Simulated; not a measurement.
# Trial structures of Be3Cd2Te: starts and ends

All numbers below come from DFT PBE, scalar-relativistic, plane waves, PAW. All cells share a 420 eV cutoff and Γ-centred k meshes spaced at most about 0.3 Å⁻¹ (about 0.25 or finer for metals, 2π included). No spin polarisation in the final relaxations.

Each guess was relaxed in cell and atoms at zero pressure, within the symmetry of its start. All energies are static (0 K, no zero-point motion). Coordination counts Be or Cd atoms around Te (for each partner element, those within 1.25 times its shortest distance or 1.15 times the sum of covalent radii, where it is the nearest in units of that sum or under 1.3; a plus sign parts groups by distance over the sum of covalent radii).

```json
{"guess": "1", "made from": "random cell", "start group": "P4/mmm", "V start (Å³/atom)": "17.0", "end group": "P4/mmm", "V end (Å³/atom)": "20.2", "coordination at the end": "Te 4+8", "gap on mesh (eV)": "0", "E over the lowest end (meV/atom)": "324"}
{"guess": "2", "made from": "CaB2Rh3 type", "start group": "P6/mmm", "V start (Å³/atom)": "17.0", "end group": "?", "V end (Å³/atom)": "?", "coordination at the end": "?", "gap on mesh (eV)": "?", "E over the lowest end (meV/atom)": "?"}
{"guess": "3", "made from": "Hf2Al3Ag type", "start group": "R-3m", "V start (Å³/atom)": "17.0", "end group": "R-3m", "V end (Å³/atom)": "18.9", "coordination at the end": "Te 6", "gap on mesh (eV)": "0", "E over the lowest end (meV/atom)": "0"}
{"guess": "4", "made from": "random cell", "start group": "I4/mmm", "V start (Å³/atom)": "20.8", "end group": "I4/mmm", "V end (Å³/atom)": "20.7", "coordination at the end": "Te 2+8", "gap on mesh (eV)": "0", "E over the lowest end (meV/atom)": "359"}
```

Guess 2 as it starts:

```xyz
6
Lattice="6.0791 0.0000 0.0000 -3.0396 5.2647 0.0000 0.0000 0.0000 3.1803" Properties=species:S:1:pos:R:3 pbc="T T T"
Be    1.5198    2.6323    0.0000
Be    3.0396    0.0000    0.0000
Be   -1.5198    2.6323    0.0000
Cd    3.0396    1.7549    1.5902
Cd    0.0000    3.5098    1.5902
Te    0.0000    0.0000    1.5902
```

Problem. Fill in the missing row: what does this guess relax into, and where does it rank?

Solution. It ends in space group P6/mmm (No. 191), with a = 5.411 Å, c = 4.161 Å, 17.6 Å³/atom and no gap; its coordination is Te 6. It lies 0.38 eV/atom over the lowest end, above guess 4 and so the highest of the set. Counting Be or Cd atoms around Te, this end and the lowest (guess 3) both have Te 6.

```xyz
6
Lattice="5.4106 0.0000 0.0000 -2.7053 4.6858 0.0000 0.0000 0.0000 4.1609" Properties=species:S:1:pos:R:3 pbc="T T T"
Be    1.3527    2.3429    0.0000
Be    2.7053    0.0000    0.0000
Be   -1.3527    2.3429    0.0000
Cd    2.7053    1.5619    2.0804
Cd    0.0000    3.1238    2.0804
Te    0.0000    0.0000    2.0804
```

The zero of energy is the elements' standard structures at the same level; no fitted shifts are applied.

Problem. Is the lowest end bound against the elements?

Solution. No: its formation energy is +0.30 eV/atom. It can't be a ground state, since the elements alone are lower.

Spin–orbit coupling, which can matter for Te, is left out. The reference form of Te is held partly by dispersion forces, which this level lacks. Cells relaxed within their symmetry can be saddle points. A lower structure may well exist outside this small set. Some candidate types were left out of the draw beforehand, so a known form may be missing.

Timing: 4 of the runs behind this (PBE cell relaxation; inputs of 6 atoms) took 2.9 to 4.7 min of wall time each, on one thread of Intel Xeon at 2.5 GHz (Skylake/Cascade Lake). Launch command: `dft run input.yaml --threads 1 --pin off --max-ram 2560MiB --backend cpu --events-out ev --progress --plain --runs-dir out`. The hosts were shared, and the program was a development build.
